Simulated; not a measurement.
## Bulk modulus against equilibrium volume per atom in crystals of space group R-3m

Results calculated with an electronic-structure code, not measured. Energy against volume at fixed shape and fractional coordinates by the named method, from the given cell, third-order Birch-Murnaghan fit where the minimum lies in the range, no spin or spin-orbit, a sheet repeats along a, b.

Settings of every row: method r2SCAN; periodic directions 3; potentials PAW; wave cutoff 500 eV; k mesh 6x6x6.

Limits: no spin polarisation, so any row whose d shell is partly filled may stand in the wrong state; cells from prototypes or lists of computed structures, which needn't be the stable phases (all rows); cells and atoms come from relaxations with r2SCAN.

Each row is one crystal in space group R-3m (No. 166) with 4 atoms in the cell and the same ratio of atoms; x is the equilibrium volume per atom, y the bulk modulus.

| row | formula | smearing width (eV) | equilibrium volume per atom (Å³) | bulk modulus (GPa) |
| --- | --- | --- | --- | --- |
| 1 | MgCdSe₂ | 0 | 21.809 | 68.3 |
| 2 | MgZnTe₂ | 0.02 | 25.039 | 54.7 |
| 3 | GePbSe₂ | 0.02 | 25.724 | 56.5 |
| 4 | ScAgTe₂ | 0 | 26.909 | 59.1 |
| 5 | Ca₂TeSe | 0 | 29.191 | 45.4 |
| 6 | LaCuTe₂ | 0 | 29.274 | 54.0 |
| 7 | Sn₂TeSe | 0.02 | 29.621 | 47.7 |
| 8 | SrCaTe₂ | 0 | 35.023 | ? |
| 9 | BaCaTe₂ | 0 | 37.974 | 35.0 |
| 10 | Ba₂TeSe | 0 | 40.232 | 34.3 |

Question: what bulk modulus should SrCaTe₂ (row 8) have?

Worked estimate. Within a structure type the bulk modulus often falls roughly as a power of the volume, so take logarithms of both. The shown rows have ln x = 3.082, 3.220, 3.247, 3.292, 3.374, 3.377, 3.388, 3.637, 3.695 and ln y = 4.224, 4.002, 4.034, 4.079, 3.816, 3.989, 3.865, 3.555, 3.535. The means are 3.368 and 3.9; the sums about them are S_xx = 0.3039 and S_xy = -0.3501, so the exponent is -1.15, and the standard deviation about the line is 6.8 %. Row 8 has ln x = 3.556, so ln y = 3.9 − 1.15 × (3.556 − 3.368) = 3.684 and y = 39.8 GPa.

The calculation gave 37.4 GPa. The line lies 2.4 GPa too high, within two standard deviations. The line sums up these rows, a set chosen because a line describes it; it is no law, within this structure type or beyond it.

Cost: 50 timed runs behind this (r2SCAN single point; inputs of 4 atoms) needed 6 to 22 s of wall time each (median 11 s), on 2 threads of various AMD EPYC, Arm Neoverse and Intel Xeon processors. Launch command: `dft run input.yaml --threads 2 --pin off --max-ram 2764MiB --backend cpu --events-out ev --progress --plain --runs-dir out`. The hosts were shared, and the program was a development build.
